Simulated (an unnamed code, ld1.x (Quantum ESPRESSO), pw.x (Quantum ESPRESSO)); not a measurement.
## Ge: does the RRKJ potential hold in the solid?

```
Element                 : germanium (Ge)
Generator               : ld1.x (Quantum ESPRESSO) 7.5
Type                    : norm-conserving RRKJ (Kleinman–Bylander form)
Functional              : PBEsol
Relativity              : scalar-relativistic
Frozen core             : [Ar] 3d10
Valence charge          : 4
Reference configuration : 4s2 4p1 (charge +1)
Partial waves           : 4s (bound): rc 1.60 bohr; 4p (bound): rc 2.20 bohr; 4d channel at 0.4 Ry: rc 1.80 bohr
Local potential         : all-electron potential smoothed inside 1.45 bohr (lloc = -1)
Core correction         : none
rho0                    : 0.005
```

Atomic tests: cutoffs needed: 21 Ry and 55 Ry (the cutoffs (Ry, on a coarse ladder) from which the occupation-weighted sum of valence levels, in a spherical-Bessel basis at the reference potential, stays within 10 and 1 mRy of its value at 400 Ry); ghost test: no extra level below or beside the all-electron valence levels (s, p, d, f tested) (spherical-Bessel basis up to 400 Ry, 20 bohr box); largest excitation error: +91 meV (all-electron minus pseudo) for 4s1 4p0, out of 7 test configurations.

Crystal test: fcc Ge in pw.x 7.5, no spin, 13³ k-points, Fermi–Dirac smearing 0.01 Ry, cutoffs 70/280 Ry. The reference is all-electron LAPW (unnamed code) with the same functional, mesh and smearing; V0 and B0 come from Birch–Murnaghan fits to the pressures at five volumes. Errors are pseudo minus all-electron; Δ is the rms difference of the E(V) curves that follow from these fits, minima aligned, over ±6 % about the mean V0. Mesh and smearing are coarse, so the numbers serve the comparison and aren't converged zero-temperature values; the lattice is a test structure that the element need not adopt.

```
V (Å³/atom)  P all-electron (GPa)  P pseudo (GPa)
     17.709                  3.63            0.44
     18.175                  1.49           -1.45
     18.641                 -0.38           -3.08
     19.107                 -2.00           -4.50
     19.573                 -3.41           -5.73
```

All-electron: a0 = 4.201 Å (V0 = 18.54 Å³/atom), B0 = 71.2 GPa.

Pseudopotential: mean pressure error (GPa): -2.73; a0 (Å): 4.146; a0 error (%): -1.33; B0 error (%): +5.4; Δ (meV/atom): 11.7. This is a poor potential for the solid.

Task: At the middle volume, how do free energy and pressure move when the wave cutoff is lowered (ecutrho kept at four times it)?

Result:

| cutoff (Ry) | shift of F (meV/atom) | shift of P (GPa) |
| --- | --- | --- |
| 32 | +114.4 | -0.92 |
| 42 | +44.5 | -1.11 |
| 56 | +6.7 | -0.28 |

The 8 pw.x runs together took about 53 s on one core of a shared server CPU.
